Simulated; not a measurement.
# CuF2, rutile type: one geometry, two states, part 2 of 2

An SCF can end in more than one state. Here CuF2, rutile type, a known structure type filled with other elements, at an estimated volume, is run from each state found earlier: which lies lowest, and what else changes?

DFT, PBE, with U_eff = 2.61 eV on Cu d, plane waves, PAW. Earlier steps stand in the parts before.

### 4 State B: the run

input.yaml

```yaml
crystal:
  lattice:
    - [4.77876997, 0.0, 0.0]
    - [0.0, 4.77876997, 0.0]
    - [0.0, 0.0, 3.14133245]
  atoms:
    - { symbol: Cu, position: [0.0, 0.0, 0.0], spin: 1.0 }
    - { symbol: Cu, position: [0.5, 0.5, 0.5], spin: 1.0 }
    - { symbol: F, position: [0.304, 0.304, 0.0] }
    - { symbol: F, position: [0.696, 0.696, 0.0] }
    - { symbol: F, position: [0.804, 0.196, 0.5] }
    - { symbol: F, position: [0.196, 0.804, 0.5] }
kpoints:
  mp_grid: { grid: [5, 5, 8], shift: [0, 0, 0] }
  band_path:
    path:
      - [0.0, 0.0, 0.0]
      - [0.0, 0.5, 0.0]
      - [0.5, 0.5, 0.0]
      - [0.0, 0.0, 0.0]
      - [0.0, 0.0, 0.5]
      - [0.0, 0.5, 0.5]
      - [0.5, 0.5, 0.5]
      - [0.0, 0.0, 0.5]
      - [0.0, 0.5, 0.0]
      - [0.0, 0.5, 0.5]
      - [0.5, 0.5, 0.0]
    npoints: 6
magnetization:
  spin_polarized: true
scf:
  occupations: { method: gaussian, width: 0.0826 }
  lower_state_search: "off"
  max_iter: 200
hamiltonian:
  pseudopotentials: { kind: paw }
  xc: pbe
  hubbard:
    projectors: all-electron-ortho-atomic
    sites: [{ species: Cu, l: d, u_eff: 2.61 }]
basis:
  ecutwfc: 420
  fft_grid_basis: typed
output:
  forces: true
  stress: true
  eigenvalues: true
  bader: true
  populations: true
  elf: true
  write_potential: true
  volumetric_format: npy
  dos:
    e_range: [-12, 8]
    de: 0.05
    projected: { site_lists: { Cu: [Cu], F: [F] } }
checkpoint:
  read: saved_state
```

Log:

```text
Warning: checkpoint.read: basis.xc_grid differs: saved 1, current 2 (points along each axis for each point of the dense box; where the key is left out runs that use forces, runs that use the stress, dielectric runs by a finite field, finite-displacement phonons, runs of phonons.displacement_patterns under a GGA or a meta-GGA, phonons by method: dfpt, dielectric runs by the response, runs on support functions, runs on PAW files under a meta-GGA or a hybrid on one, runs at kind: all_electron or under a hybrid on a GGA, runs under a text's formulas of a gradient, and runs on PAW files that evaluate rPW86 or Becke's exchange or LYP's correlation can take a finer level, which can go by the root key accuracy; a number is taken as typed: the saved number, typed, holds this deck to the state's level, where the deck is accepted there); the SCF iterates at this deck's level from the saved density; a trajectory continued from that state goes on on another energy surface; basis.xc_grid: 1, typed and accepted, keeps it on the saved one
Warning: RAYON_NUM_THREADS=1 ignored (pool sized by the plan → 1); use --threads N
Cu: projections on atomic orbitals take those of the free atom [Ne] 3s2 3p6 3d10 4s1, of charge +0.00 (hamiltonian.pseudopotentials.projection_atoms); the dataset's partial waves leave at most 2.0e-6 of an orbital's norm unspanned inside its sphere
F: projections on atomic orbitals take those of the free atom [He] 2s2 2p5, of charge +0.00 (hamiltonian.pseudopotentials.projection_atoms); the dataset's partial waves leave at most 1.6e-8 of an orbital's norm unspanned inside its sphere
Engine: dft, aarch64-unknown-linux-gnu
Pseudopotentials: kind: paw
Pseudopotential: Cu, paw, valence charge 19, recommended cutoff 420 eV (normal), Cu.paw
Pseudopotential: F, paw, valence charge 7, recommended cutoff 420 eV (normal), F.paw
Functional definition: PBE
  parameter kappa = 0.804
  parameter beta = 0.06672455060314922
  exchange = pbe_x(kappa = kappa, mu = beta*pi^2/3)
  correlation = pbe_c(beta = beta)
Crystal: 6 atoms, lattice volume = 71.737 Å³
Basis set: ecut = 420 eV, 1427 PW (Γ), exchange–correlation on 64×64×48 points (8 copies of the dense FFT grid, shifted against one another)
Bands: 41, of which v1, the nominal top of the filled ones, is band 33 counted from 1 (32 counted from 0)
Symmetry: 16 space group operations
Space group: P42/mnm (ITA 136), of the structure as read, at distance tolerance 4.2e-5 Å
Magnetic group: BNS 136.495 (UNI 1155), of the structure as read, at distance tolerance 4.2e-5 Å
k-points: 30 of 200
Non-local potential: Cu, projectors of the file, l = 0: 3, l = 1: 2, l = 2: 3, l = 3: 1
Non-local potential: F, projectors of the file, l = 0: 2, l = 1: 2, l = 2: 1
PAW form: soft (Blöchl's): semilocal exchange-correlation on the pseudo side does not see the compensation charge
PAW one-centre angular grid: Cu, 590 points (default); XC on 64 Gauss nodes
PAW one-centre angular grid: F, 110 points (default); XC on 64 Gauss nodes
Initial density: read from a saved state, or passed on in memory by an earlier SCF of this step, an earlier step, the calling program or the single point that the run made first
Starting moments: Σ|m| = 2 μB on 2 of 6 sites; this step starts from the density that it was given
Initial wavefunctions: pseudopotential atomic-orbital guess
Functional: x = pbe(κ = 0.804, μ = 0.2195149727645171), c = pbe(β = 0.06672455060314922)
iter 1 solved again at ethr=2.49e-5 eV; its pass at ethr=3.10e-3 eV (dr2=1.64e-2 eV) is discarded
SCF iter   1: F=—  HF=-16480.124167 eV  |F-HF|=—  |Δ(HF+E_count)|=         —  Δρ=1.38e-2 (↑8.08e-3 ↓1.38e-2)  dr2=1.65e-2  dr2_m=1.97e-2  M=2.000 μB ∫|m|=2.083 μB  β_m=1.00  ethr=2.49e-5  ⟨swp⟩=2.0  Hψ=12629  notcnv=0
preconditioner: auto → none  [metal: Δε(μ)=0.010 eV  Ē_g=15.616 eV  σ=0.083 eV  W_gap=0.07  n_scr=22 (ndim 8)  ℏωp=31.0 eV  f_vac=0.188  D(μ)=0.78/eV (n_scr^D=4)]
SCF iter   2: F=—  HF=-16480.309469 eV  |F-HF|=—  |Δ(HF+E_count)|=   1.85e-1  Δρ=7.01e-3 (↑7.01e-3 ↓6.96e-3)  dr2=8.17e-3  dr2_m=5.36e-5  M=2.000 μB ∫|m|=2.067 μB  β_m=1.00  ethr=2.49e-5  ⟨swp⟩=2.1  Hψ=4382  notcnv=0  defer=1
SCF iter   3: F=—  HF=-16480.468866 eV  |F-HF|=—  |Δ(HF+E_count)|=   1.59e-1  Δρ=1.40e-3 (↑1.15e-3 ↓1.40e-3)  dr2=1.16e-3  dr2_m=6.06e-5  M=2.000 μB ∫|m|=2.066 μB  β_m=0.30  ethr=1.24e-5  ⟨swp⟩=2.0  Hψ=4437  notcnv=0  defer=1
SCF iter   4: F=—  HF=-16480.474707 eV  |F-HF|=—  |Δ(HF+E_count)|=   5.84e-3  Δρ=3.17e-4 (↑2.60e-4 ↓3.17e-4)  dr2=8.59e-5  dr2_m=2.72e-6  M=2.000 μB ∫|m|=2.067 μB  β_m=1.00  ethr=1.76e-6  ⟨swp⟩=2.0  Hψ=4152  notcnv=0  defer=1
SCF iter   5: F=—  HF=-16480.474804 eV  |F-HF|=—  |Δ(HF+E_count)|=   9.68e-5  Δρ=1.30e-4 (↑1.30e-4 ↓1.13e-4)  dr2=1.06e-5  dr2_m=2.80e-7  M=2.000 μB ∫|m|=2.067 μB  β_m=1.00  ethr=1.30e-7  ⟨swp⟩=2.2  Hψ=3652  notcnv=0  defer=1
SCF iter   6: F=—  HF=-16480.474834 eV  |F-HF|=—  |Δ(HF+E_count)|=   3.00e-5  Δρ=6.96e-5 (↑6.16e-5 ↓6.96e-5)  dr2=3.51e-6  dr2_m=4.98e-7  M=2.000 μB ∫|m|=2.067 μB  β_m=1.00  ethr=1.61e-8  ⟨swp⟩=2.0  Hψ=3619  notcnv=0  defer=1
SCF iter   7: F=—  HF=-16480.474847 eV  |F-HF|=—  |Δ(HF+E_count)|=   1.31e-5  Δρ=1.71e-5 (↑6.80e-6 ↓1.71e-5)  dr2=1.54e-7  dr2_m=2.35e-8  M=2.000 μB ∫|m|=2.067 μB  β_m=0.30  ethr=5.32e-9  ⟨swp⟩=2.0  Hψ=3952  notcnv=0  defer=1
SCF iter   8: F=—  HF=-16480.474847 eV  |F-HF|=—  |Δ(HF+E_count)|=   4.22e-7  Δρ=1.94e-5 (↑4.00e-6 ↓1.94e-5)  dr2=1.53e-7  dr2_m=5.13e-8  M=2.000 μB ∫|m|=2.067 μB  β_m=1.00  ethr=1.52e-10  ⟨swp⟩=8.4  Hψ=14919  notcnv=0
SCF iter   9: F=—  HF=-16480.474848 eV  |F-HF|=—  |Δ(HF+E_count)|=   2.16e-7  Δρ=1.62e-6 (↑1.62e-6 ↓1.43e-6)  dr2=1.45e-9  dr2_m=6.01e-10  M=2.000 μB ∫|m|=2.067 μB  β_m=0.30  ethr=1.52e-10  ⟨swp⟩=5.2  Hψ=14177  notcnv=0
Mixer restart at iter 9: flushing history
spin-set hold released at iteration 9 (settled: charge residual and site-moment steps within their bounds): the magnetisation degrees of freedom join the quasi-Newton model from the next iteration; the mixer history was flushed
SCF iter  10: F=—  HF=-16480.474848 eV  |F-HF|=—  |Δ(HF+E_count)|=   1.99e-7  Δρ=8.78e-6 (↑1.14e-6 ↓8.78e-6)  dr2=3.16e-8  dr2_m=1.28e-8  M=2.000 μB ∫|m|=2.067 μB  β_m=0.30  ethr=2.20e-12  ⟨swp⟩=5.6  Hψ=11245  notcnv=0
SCF iter  11: F=—  HF=-16480.474848 eV  |F-HF|=—  |Δ(HF+E_count)|=   1.26e-7  Δρ=9.74e-6 (↑2.17e-6 ↓9.74e-6)  dr2=2.18e-8  dr2_m=1.97e-8  M=2.000 μB ∫|m|=2.067 μB  β_m=0.65  ethr=2.20e-12  ⟨swp⟩=6.0  Hψ=11914  notcnv=0
SCF iter  12: F=—  HF=-16480.474848 eV  |F-HF|=—  |Δ(HF+E_count)|=   4.97e-7  Δρ=2.86e-5 (↑4.89e-6 ↓2.86e-5)  dr2=4.72e-7  dr2_m=1.02e-7  M=2.000 μB ∫|m|=2.067 μB  β_m=0.82  ethr=2.20e-12  ⟨swp⟩=7.2  Hψ=13051  notcnv=0  recentre
SCF iter  13: F=-16480.474848 eV  HF=-16480.474848 eV  |F-HF|=1.34e-8  |Δ(HF+E_count)|=   3.81e-8  Δρ=3.24e-6 (↑2.69e-6 ↓3.24e-6)  dr2=1.19e-8  dr2_m=4.24e-10  M=2.000 μB ∫|m|=2.067 μB  ethr=2.20e-12  ⟨swp⟩=4.2  Hψ=14904  notcnv=0
SCF 1 converged in 13 iterations: F = -16480.474848 eV  dr2 = 1.19e-8
NSCF: frozen V_eff on 61 k-points
SCF converged after 13 iterations
Magnetization: 2.0000 μB (34.0000 up, 32.0000 down)
Absolute magnetization: 2.0558 μB (∫|ρ↑−ρ↓|, with the PAW one-centre terms)
Spin contamination: 0.0012 ħ² per cell (⟨S²⟩ above its minimum at these occupations)
Per-site moments (μB) at R_I (Å): [(0.7486979057841813, 0.8474784434006226), (0.748697905784181, 0.8474784434006227), (0.12164501639528894, 0.8474784434006226), (0.12164501639528907, 0.847478443400623), (0.1216450163952889, 0.8474784434006227), (0.12164501639528887, 0.8474784434006227)]
Free energy (F): -16480.474848 eV
Harris-Foulkes:  -16480.474848 eV  (|F-HF|=1.34e-8)
Internal energy: -16480.472145 eV  (E = F + TS)
E sigma→0 (E₀):  -16480.473497 eV
Entropy (-TS):   -0.002704 eV (-0.451 meV/atom)
Fermi energy:    5.651858 eV
--- Per-component energies (eV) ---
  E_band       = -1242.860165
  E_kinetic    = 1410.040744
  E_local      = -12819.492763  (includes V_loc(G=0)·N_el)
  E_nonlocal   = 1079.447472
  E_hartree    = 5452.516259
  E_xc         = -491.228042
  E_vxc        = -630.678207  (∫ρ·V_xc dr)
  E_hubbard    = 0.832455  (on-site DFT+U / exact-exchange correction)
  E_vhub       = -22.440517  (the Hubbard potential's part of the band-sum identity)
  E_paw        = -4127.018284  (= ΣΔE_a)
  E_vpaw       = -1164.766917  (= ΣTr[D̂ρ^β])
  E_aug_tail   = 0.008622  (compensation charges beyond the density's cutoff)
  E_ewald      = -6985.578609
  E_smearing   = -0.002704  (= −TS)
  E_closure    = -0.000000  (closes the sum)
  Σ components = -16480.474848   (vs F -16480.474848, Δ=0.00e0)
--- Forces (eV/Å), atoms counted from 1 ---
  atom   1  Cu     0.00000000    -0.00000000     0.00000000
  atom   2  Cu     0.00000000     0.00000000     0.00000000
  atom   3  F      0.57978933     0.57978933     0.00000000
  atom   4  F     -0.57978933    -0.57978933     0.00000000
  atom   5  F      0.57978933    -0.57978933     0.00000000
  atom   6  F     -0.57978933     0.57978933     0.00000000
  max |Σ_I F_I| component: 2.22e-16 eV/Å
--- Stress (GPa, compression-positive) ---
        2.857321       0.000000       0.000000
        0.000000       2.857321       0.000000
        0.000000       0.000000      -7.383472
  P = ⅓ Tr σ = -0.5563 GPa (-5.563 kbar)
--- Band table (eV; the first three rows and the last of 60) ---
  k-point 0 ↑: bands = ["-106.9843", "-106.9842", "-64.8184", "-64.8184", "-64.8079", "-64.8077", "-63.3790", "-63.3790", "-17.3889", "-16.7373", "-16.7161", "-16.7161", "-1.4517", "-0.6250", "-0.5115", "-0.5115", "0.2243", "1.1627", "1.1627", "1.2374", "1.8805", "2.0313", "2.2500", "2.2975", "2.2975", "2.3476", "2.8359", "2.8359", "2.9411", "3.2245", "3.6092", "3.9835", "3.9835", "5.0690", "8.5868", "14.4545", "14.5421", "14.5421", "17.8840", "18.4281", "19.6433"]
  k-point 1 ↑: bands = ["-106.9842", "-106.9840", "-64.8183", "-64.8183", "-64.8085", "-64.8083", "-63.3790", "-63.3790", "-17.3425", "-16.7381", "-16.7161", "-16.7161", "-1.3228", "-0.5619", "-0.5006", "-0.5006", "0.3276", "0.9083", "1.2695", "1.2695", "1.5745", "2.0290", "2.0290", "2.0699", "2.2353", "2.3614", "3.0267", "3.0267", "3.1146", "3.1462", "3.5713", "3.8067", "3.8067", "4.9647", "9.0760", "14.5395", "14.9459", "14.9459", "17.9599", "18.4216", "19.1401"]
  k-point 2 ↑: bands = ["-106.9840", "-106.9839", "-64.8182", "-64.8182", "-64.8100", "-64.8098", "-63.3789", "-63.3789", "-17.2182", "-16.7514", "-16.7155", "-16.7155", "-0.9749", "-0.4193", "-0.4193", "-0.4077", "0.3496", "0.6224", "0.9054", "1.4533", "1.4533", "1.5763", "1.5763", "2.0627", "2.2118", "2.3340", "2.9869", "3.2806", "3.2806", "3.4196", "3.4474", "3.4474", "3.4628", "4.6672", "10.2779", "14.6528", "15.9655", "15.9655", "17.9858", "18.0015", "18.2037"]
  k-point 29 ↓: bands = ["-105.9983", "-105.9983", "-63.6174", "-63.6174", "-63.6003", "-63.6003", "-62.9270", "-62.9270", "-16.6504", "-16.6381", "-16.4779", "-16.4651", "-0.4994", "-0.4192", "0.1852", "0.2272", "0.7793", "0.8682", "1.2994", "1.4396", "2.2057", "2.2258", "2.4110", "2.4281", "2.4813", "2.6750", "3.1967", "3.4333", "3.6682", "3.8065", "4.8368", "4.9771", "5.6851", "5.8608", "13.6014", "13.7763", "15.7161", "16.4558", "16.8202", "17.4155", "17.7162"]
Occupation matrices written to <dir>
--- Löwdin populations: 6 sites ---
  site symbol       q [e]    m [muB]
     0     Cu     17.6568     0.7125
     1     Cu     17.6568     0.7125
     2      F      7.6055     0.1404
     3      F      7.6055     0.1404
     4      F      7.6055     0.1404
     5      F      7.6055     0.1404
  spilling = 0.004005 (of n_electrons = 66.000000)
--- Bader charges: 6 sites ---
  site symbol  charge [e]  shift [e]    m [muB]
     0     Cu      1.3579     0.0035     0.7553
     1     Cu      1.3579     0.0035     0.7553
     2      F     -0.6790     0.0017     0.1223
     3      F     -0.6790     0.0017     0.1223
     4      F     -0.6790     0.0017     0.1223
     5      F     -0.6790     0.0017     0.1223
  estimated error of the sums over rays = 1.2e-4 e
```

Wall time 76 s (1 thread of an Arm CPU, shared host); peak memory 0.53 GiB.

### 5 What state B looks like

Counts of states in windows (eV from the Fermi level; tetrahedra), total and projected:

```
from    to  total    up  down  Cu d   F p
-7.0  -6.0   3.65  2.84  0.82  1.23  2.18
-6.0  -5.0   5.12  2.64  2.48  1.39  3.51
-5.0  -4.0   8.55  3.84  4.71  2.25  6.13
-4.0  -3.0   9.52  5.01  4.51  5.54  3.87
-3.0  -2.0   8.94  5.20  3.74  4.27  4.57
-2.0  -1.0   4.08  1.90  2.19  2.27  1.73
-1.0   0.0   2.12  0.57  1.55  1.39  0.68
 0.0   1.0   2.01  0.00  2.01  1.45  0.53
 1.0   2.0   0.00  0.00  0.00  0.00  0.00
 2.0   3.0   0.00  0.00  0.00  0.00  0.00
 3.0   4.0   0.09  0.05  0.04  0.00  0.01
 4.0   5.0   0.31  0.17  0.14  0.00  0.03
```

By element, from the tables in the log (a charge is positive for electrons lost): Löwdin charges also hold the electrons that the projection spills.

```csv
element,atoms,Bader charge (e),Bader volume (Å³),Löwdin charge (e),"Bader moment, size (μB)"
Cu,2,+1.36,9.5,+1.34,0.76
F,4,-0.68,13.2,-0.61,0.12
```

Löwdin charges rest on a small set of atomic orbitals that misses 0.4 % of the electrons, so they need not add up to the cell's charge and can differ from Bader's even in sign.

Eigenvalues of the corrected shells' occupation matrices:

| atom | shell | spin | eigenvalues |
| --- | --- | --- | --- |
| Cu1 | d | up | 0.99 0.99 1.00 1.00 1.00 |
| Cu1 | d | down | 0.34 0.93 0.99 1.00 1.00 |
| Cu2 | d | up | 0.99 0.99 1.00 1.00 1.00 |
| Cu2 | d | down | 0.34 0.93 0.99 1.00 1.00 |

The main site moments: Cu1 up, Cu2 up.

### 6 Results

This closing draws on all 2 parts.

| state | free energy (meV/atom) | largest site moment (μB) | size of the net moment (μB/cell) | gap (eV) | pressure (GPa) | largest force (eV/Å) | SCF cycles |
| --- | --- | --- | --- | --- | --- | --- | --- |
| A | 4.5 | 0.73 | 0.00 | 0.45 | -0.7 | 0.97 | 12 |
| B | 0.0 | 0.75 | 2.00 | half-metal | -0.6 | 0.82 | 13 |

What this shows: State B wins by 4.5 meV per atom over A. They differ in kind: A is gapped, B is a half-metal. Every run converged, so convergence alone does not show that a state is the lowest.
